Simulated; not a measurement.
# Pressure against volume in Be₃Te₂Se

The cell was found from a proposed guess, not taken from experiment.

All numbers below come from DFT PBE, scalar-relativistic, plane waves, PAW. Plane waves to 420 eV, an 8×8×8 mesh through Γ for the 6-atom cell and 0.02 eV Gaussian smearing; no spin polarisation.

```cif
data_structure
_symmetry_space_group_name_H-M 'Imm2'
_symmetry_Int_Tables_number 44
_cell_length_a 3.8970
_cell_length_b 11.6787
_cell_length_c 5.4963
_cell_angle_alpha 90.000
_cell_angle_beta 90.000
_cell_angle_gamma 90.000
_cell_volume 250.15
loop_
_atom_site_label
_atom_site_type_symbol
_atom_site_symmetry_multiplicity
_atom_site_Wyckoff_symbol
_atom_site_fract_x
_atom_site_fract_y
_atom_site_fract_z
_atom_site_occupancy
Be1 Be 4 d 0.50000 0.34328 0.26300 1
Be2 Be 2 b 0.50000 0.00000 0.22495 1
Te1 Te 4 d 0.50000 0.16497 0.49954 1
Se1 Se 2 a 0.00000 0.00000 0.99997 1
```

The cell was set to several volumes, with shape and atoms relaxed at each where symmetry leaves them free. Pressure is positive in compression, and energies count from the lowest row.

| row | V (Å³/atom) | P (GPa) | ΔE (meV/atom) | gap on mesh (eV) |
| --- | --- | --- | --- | --- |
| 1 | 18.344 | 10.12 | 71.0 | 1.60 |
| 2 | 18.970 | ? | ? | ? |
| 3 | 19.595 | 4.30 | 15.9 | 1.79 |
| 4 | 20.220 | 1.98 | 3.8 | 1.87 |
| 5 | 20.846 | 0.00 | 0.0 | 1.95 |
| 6 | 21.471 | -1.72 | 3.5 | 2.03 |
| 7 | 22.097 | -3.20 | 13.1 | 2.09 |
| 8 | 22.930 | -4.85 | 34.2 | 2.17 |

Task: Find B = −V·ΔP/ΔV from rows 4 and 6 and from rows 1 and 3, and from the two its slope B′ and its value B0 at zero pressure.

Result: Rows 4 and 6 give −(20.220 + 21.471)/2 × (-1.72 − (1.98))/(21.471 − 20.220) = 61.7 GPa at a mean pressure of 0.13 GPa. Rows 1 and 3 give −(18.344 + 19.595)/2 × (4.30 − (10.12))/(19.595 − 18.344) = 88.3 GPa at a mean pressure of 7.21 GPa. So B′ = (88.3 − 61.7)/(7.21 − (0.13)) = 3.76 and B0 = 61.7 − 3.76 × (0.13) = 61.2 GPa. A third-order Birch–Murnaghan fit to all the energies gives B0 = 61.5 GPa and B′ = 4.0.

Task: Estimate the pressure and energy of row 2.

Result: From row 5, V0 = 20.846 × (1 + (0.00)/61.2) = 20.846 Å³/atom. Murnaghan's form P = (B0/B′)·[(V0/V)^B′ − 1] gives (61.2/3.76) × [(20.846/18.970)^3.76 − 1] = 6.93 GPa; the computed pressure is 6.99 GPa, so the estimate is off by -0.06 GPa. The work of compression from row 3, with the mean of the two pressures, gives ΔE = 15.9 + (6.93 + 4.30)/2 × (19.595 − 18.970)/160.2 × 1000 = 37.8 meV/atom (1 eV/Å³ = 160.2 GPa); the computed value is 37.8 meV/atom.

Task: Fit the gap against pressure through the other rows and estimate it at the computed pressure of row 2.

Result: Over the 7 rows the mean pressure is 0.9471 GPa and the mean gap is 1.929 eV. The sums of products of deviations are S_xx = 155.3 and S_xy = -5.899, so the slope is -5.899/155.3 = -0.03798 (r = -1.00, rms misfit 0.01 eV). At 6.99 GPa the line gives 1.929 + (-0.03798) × (6.99 − 0.9471) = 1.70 eV. The computed value is 1.69 eV, so the line is off by +0.01 eV, no more than the largest miss among the fitted rows (0.02 eV).

These runs have no spin–orbit coupling, which can matter for Te. Kohn–Sham gaps at this level usually fall short of measured ones. The missing spin–orbit coupling can work the other way here. All volumes keep the k mesh of the relaxed cell. A later test with randomly moved atoms came back to the same energy, though modes that don't fit the test's cell weren't probed.

Wall times with 6 atoms in the input, where recorded: PBE cell relaxation (2 runs), 20 to 71 s each; PBE fixed-volume relaxation (7 runs), 43 to 75 s each. They ran on one thread of Intel Xeon 6975P-C (Granite Rapids). Launch command: `dft run input.yaml --threads 1 --pin off --max-ram 2560MiB --backend cpu --events-out ev --progress --plain --runs-dir out`. This isn't a like-for-like benchmark. The hosts were shared, and the program was a development build.
